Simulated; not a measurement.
input.yaml

```yaml
crystal:
  lattice:
    - [4.2642628782, 0.0, 0.0]
    - [-2.1321314391, 3.692959981, 0.0]
    - [0.0, 0.0, 28.0]
  atoms:
    - { symbol: Sb, position: [0.3333333333, 0.6666666667, 0.5303271532] }
    - { symbol: Bi, position: [0.6666666667, 0.3333333333, 0.4696728468] }
  periodic: [true, true, false]
basis:
  ecutwfc: 420
kpoints:
  mp_grid: { grid: [9, 9, 1] }
  band_path:
    path:
      - [0, 0, 0]
      - [0.5, 0, 0]
      - [0.333333333333, 0.333333333333, 0]
      - [0, 0, 0]
    npoints: 8
hamiltonian:
  xc: pbe
  dispersion: d3bj
scf:
  occupations: { method: gaussian, width: 0.02 }
output:
  forces: true
  stress: true
  eigenvalues: true
relax:
  adjacent_minimum: "off"
  f_tol: 0.01
  max_steps: 40
```

It can be run as
```bash
dft run input.yaml --threads 1 --pin off --backend cpu --events-out ev --progress --plain --runs-dir out  # memory cap (--max-ram) not shown
```

All numbers below come from DFT PBE+D3(BJ), scalar-relativistic, plane waves, PAW.

Part of what the program printed, abridged (final results; tables in files aren't shown):

```
SCF converged after 4 iterations
Free energy (F): -18881.272584 eV
Harris-Foulkes:  -18881.272584 eV  (|F-HF|=3.00e-8)
Internal energy: -18881.272584 eV  (E = F + TS)
E sigma→0 (E₀):  -18881.272584 eV
Fermi energy:    -4.095018 eV
--- Per-component energies (eV) ---
  E_band       = -690.915113
  E_kinetic    = 508.049723
  E_local      = -33712.251464  (includes V_loc(G=0)·N_el)
  E_nonlocal   = 921.262466
  E_hartree    = 16305.392871
  E_xc         = -288.261582
  E_vxc        = -238.433832  (∫ρ·V_xc dr)
  E_paw        = -15238.479614  (= ΣΔE_a)
  E_vpaw       = -780.327657  (= ΣTr[D̂ρ^β])
  E_aug_tail   = -0.000437  (compensation charges beyond the density's cutoff)
  E_ewald      = 12623.456468
  E_disp       = -0.441015  (pairwise vdW)
  E_smearing   =  0.000000  (= −TS)
--- Forces (eV/Å), atoms counted from 1 ---
  atom   1  Sb     0.00000000     0.00000000    -0.00013077
  atom   2  Bi     0.00000000     0.00000000     0.00011393
--- 2D stress c σ (N/m, compression-positive) ---
       -0.675493       0.000000       0.000000
        0.000000      -0.675493       0.000000
        0.000000       0.000000       0.000000
  P = ½ c Tr σ = -0.6755 N/m
--- Band table (eV; the first three rows and the last of 12) ---
  k-point 0: bands = ["-32.9753", "-32.9753", "-32.9348", "-32.9348", "-32.9172", "-26.8927", "-26.8927", "-26.8516", "-26.8516", "-26.8432", "-16.3652", "-11.6576", "-5.1135", "-4.5787", "-4.5787", "-3.6117", "-1.8853", "-1.8853", "-0.6405"]
  k-point 1: bands = ["-32.9752", "-32.9747", "-32.9350", "-32.9348", "-32.9168", "-26.8936", "-26.8906", "-26.8531", "-26.8519", "-26.8420", "-16.2545", "-11.6861", "-5.6310", "-5.0799", "-4.8338", "-2.9108", "-2.0452 (-2.0452°)", "-1.6520", "-0.4743"]
  k-point 2: bands = ["-32.9751", "-32.9731", "-32.9353", "-32.9349", "-32.9160", "-26.8961", "-26.8852", "-26.8566", "-26.8526", "-26.8387", "-15.9361", "-11.8343", "-6.7628", "-5.3261", "-5.1098", "-3.2831", "-1.4726 (-1.4726°)", "-1.3004", "-0.1135"]
  k-point 11: bands = ["-32.9722", "-32.9718", "-32.9358", "-32.9353", "-32.9140", "-26.8950", "-26.8814", "-26.8586", "-26.8580", "-26.8318", "-14.6536", "-12.9211", "-7.7834", "-6.4300", "-6.2879", "-2.9846", "-1.2189", "-1.1863", "1.8202"]
  ° read free of the cell's end (the report's vacuum.weakly_bound_levels)
--- Relaxed structure (4 steps of the walk, 3 accepted, 0 SCFs on fresh bases) ---
  F+E_penalty+E_count = -18881.27258417 eV   max|allowed force component| = 1.223e-4 eV/Å
  cell:  # Å, volume = 440.9371 Å³
    - [4.26426287, 0.0, 0.0]
    - [-2.13213143, 3.69295998, 0.0]
    - [0.0, 0.0, 28.0]
  atoms:
    - { symbol: Sb, position: [0.33333333, 0.66666666, 0.52975457] }
    - { symbol: Bi, position: [0.66666666, 0.33333333, 0.47024542] }
```

The relaxation met its thresholds.

Spin–orbit coupling is left out, which can shift energies with elements as heavy as these.

The PBE+D3(BJ) relaxation behind this (2 atoms in its input) needed 1.7 min of wall time on one thread (processor not recorded). The program was a development build.
